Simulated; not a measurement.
Theory: DFT PBE, scalar-relativistic, plane waves, PAW, and for the lanthanide a 4f-in-core norm-conserving potential. Settings: cutoff 770 eV, Γ-centred meshes spaced at most about 0.3 Å⁻¹, and about 0.25 Å⁻¹ or finer for metals (2π included), Gaussian smearing. No spin polarisation in the final relaxations.

Temperature and zero-point effects are left out.

Two relaxed structures of ErGaP₂:

A.

```cif
data_structure
_symmetry_space_group_name_H-M 'P4/mmm'
_symmetry_Int_Tables_number 123
_cell_length_a 3.8328
_cell_length_b 3.8328
_cell_length_c 5.5919
_cell_angle_alpha 90.000
_cell_angle_beta 90.000
_cell_angle_gamma 90.000
_cell_volume 82.15
loop_
_atom_site_label
_atom_site_type_symbol
_atom_site_symmetry_multiplicity
_atom_site_Wyckoff_symbol
_atom_site_fract_x
_atom_site_fract_y
_atom_site_fract_z
_atom_site_occupancy
Er1 Er 1 d 0.50000 0.50000 0.50000 1
Ga1 Ga 1 a 0.00000 0.00000 0.00000 1
P1 P 1 b 0.00000 0.00000 0.50000 1
P2 P 1 c 0.50000 0.50000 0.00000 1
```

B.

```cif
data_structure
_symmetry_space_group_name_H-M 'P-6m2'
_symmetry_Int_Tables_number 187
_cell_length_a 4.2247
_cell_length_b 4.2247
_cell_length_c 7.2641
_cell_angle_alpha 90.000
_cell_angle_beta 90.000
_cell_angle_gamma 120.000
_cell_volume 112.28
loop_
_atom_site_label
_atom_site_type_symbol
_atom_site_symmetry_multiplicity
_atom_site_Wyckoff_symbol
_atom_site_fract_x
_atom_site_fract_y
_atom_site_fract_z
_atom_site_occupancy
Er1 Er 1 b 0.00000 0.00000 0.50000 1
Ga1 Ga 1 e 0.66667 0.33333 0.00000 1
P1 P 2 i 0.66667 0.33333 0.30349 1
```

**Question.** Which would you expect to be lower, and how large is the difference?

**Answer.** A is lower, by 200 meV/atom. A has Er and Ga ordered on rock salt sites, space group P4/mmm (No. 123), 20.5 Å³/atom and no gap on its mesh; B has space group P-6m2 (No. 187), 28.1 Å³/atom and a gap of 0.34 eV. Counting P atoms around Er and Ga (those within 1.25 times the shortest such distance or 1.15 times the sum of covalent radii; the shortest distance is added where it is long for a bond), A has Er 6, Ga 6 from 2.7 Å and B has Er 6, Ga 2. The denser one is the lower, and pressure would at first widen the difference. In A, around Er lie 6 P at 2.71–2.80 Å; Ga has 6 P at 2.71–2.80 Å; P on its first site is surrounded by 4 Er at 2.71 Å and 2 Ga at 2.80 Å; 1 more site not described. In B, Er has 6 P at 2.83 Å; Ga has 2 P at 2.20 Å; P is surrounded by 1 Ga at 2.20 Å, 3 Er at 2.83 Å and 1 P at 2.85 Å. Both come from invented guesses.

Kohn–Sham gaps at this level usually fall short of measured ones. Cells relaxed within their symmetry can be saddle points.

The lanthanide is trivalent by construction, without f bands, f moments or other valences.

Of two of the runs behind this (PBE cell relaxation; inputs of 4 atoms), the shorter took 4.1 min of wall time and the longer 4.6 min, on one thread of Arm Neoverse V1. Launch command: `dft run input.yaml --threads 1 --pin off --max-ram 2560MiB --backend cpu --events-out ev --progress --plain --runs-dir out`. The hosts were shared, so the times are rough. The program was a development build.
